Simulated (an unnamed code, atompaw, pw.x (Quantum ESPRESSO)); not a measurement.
Se: does the PAW (atompaw) potential hold in the solid?

Se (Z = 34), PAW, made with atompaw 4.2.0.5 (PBE, scalar-relativistic). Core [Ar] 3d10, reference 4s1.75 4p4.25. Waves: 4s (bound): rc 1.40 bohr; 4s channel at 4.05 Ry: rc 1.40 bohr; 4p (bound): rc 2.00 bohr; 4p channel at 3.65 Ry: rc 2.00 bohr. Local part: bessel scheme, radius 1.85 bohr. Core correction: smooth core density matched at 1.70 bohr. Augmentation charge: besselshape compensation charge, radius 1.95 bohr; PAW radius 2.00 bohr; waves and projectors: custom rrkj vanderbiltortho.

Atomic tests: cutoffs needed: 18 Ry and 35 Ry (the cutoffs (Ry, on a coarse ladder) from which the occupation-weighted sum of valence levels, in a spherical-Bessel basis at the reference potential, stays within 10 and 1 mRy of its value at 400 Ry); ghost test: no extra level below or beside the all-electron valence levels (s, p, d, f tested) (spherical-Bessel basis up to 400 Ry, 20 bohr box); lowest eigenvalue of the overlap operator: 0.53 (s channel).

Crystal test: sc Se in pw.x 7.5, no spin, 12³ k-points, Fermi–Dirac smearing 0.01 Ry, cutoffs 45/450 Ry. The reference is all-electron LAPW (unnamed code) with the same functional, mesh and smearing; V0 and B0 come from Birch–Murnaghan fits to the pressures at five volumes. Errors are pseudo minus all-electron; Δ is the rms difference of the E(V) curves that follow from these fits, minima aligned, over ±6 % about the mean V0. Mesh and smearing are coarse, so the numbers serve the comparison and aren't converged zero-temperature values; the lattice is a test structure that the element need not adopt.

| V (Å³/atom) | P all-electron (GPa) | P pseudo (GPa) |
| --- | --- | --- |
| 21.692 | 3.66 | 0.75 |
| 22.263 | 1.54 | -1.11 |
| 22.834 | -0.31 | -2.72 |
| 23.405 | -1.91 | -4.11 |
| 23.976 | -3.30 | -5.30 |

All-electron: a0 = 2.833 Å (V0 = 22.73 Å³/atom), B0 = 70.2 GPa.

Pseudopotential: mean pressure error (GPa): -2.43; a0 (Å): 2.798; a0 error (%): -1.22; B0 error (%): +3.3; Δ (meV/atom): 12.8. This is a poor potential for the solid.

At the middle volume, how do free energy and pressure move when the wave cutoff is lowered (ecutrho held at 450 Ry)?

```json
{"cutoff (Ry)": "20", "shift of F (meV/atom)": "+52.5", "shift of P (GPa)": "-1.93"}
{"cutoff (Ry)": "27", "shift of F (meV/atom)": "+17.7", "shift of P (GPa)": "+0.04"}
{"cutoff (Ry)": "36", "shift of F (meV/atom)": "+7.4", "shift of P (GPa)": "-0.21"}
```

The run at the middle volume (84 k-points, 6 iterations) took about 6.7 s on one core of a shared host (AMD EPYC 7R43 64-Core Processor, 256 threads, 1004 GiB, load 88).
